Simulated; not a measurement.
How far is this LuAs from the hull?

These are results of DFT PBE, scalar-relativistic, plane waves, PAW, not measurements. All cells share a 420 eV cutoff and Γ-centred k meshes spaced at most about 0.3 Å⁻¹ (about 0.25 or finer for metals, 2π included). No spin polarisation.

Formation energies are uncorrected and refer to the elements' standard structures at the same level.

All energies are static (0 K, no zero-point motion). The reference form of As is held partly by dispersion forces, which this level lacks.

The competitors are the elements and 1 reference phase of this chemical system (from databases or known types: LuAs), relaxed at the same level; other known phases may be missing.

The candidate was reached from: NdTl type (Pm-3m).

```xyz
2
Lattice="3.5125 0.0000 0.0000 0.0000 3.5125 0.0000 0.0000 0.0000 3.5125" Properties=species:S:1:pos:R:3 pbc="T T T"
Lu    0.0000    0.0000    0.0000
As    1.7562    1.7562    1.7562
```

Problem. Where does it stand against these competitors?

Solution. Not the lowest form: another structure of the same formula lies lower. Its formation energy is -0.922 eV/atom. The lowest competing phase at this composition is this:

```json
{"phase": "LuAs", "space group": "Fm-3m (No. 225)", "source": "Materials Project", "share of atoms": "1.0000", "ΔE_f (eV/atom)": "-1.435"}
```

The candidate lies 0.51 eV/atom above this phase. The candidate matches no cell in the subsets of the Crystallography Open Database and the Materials Project at hand. A phase this far over the hull is unlikely to be made. It has the caesium chloride type.
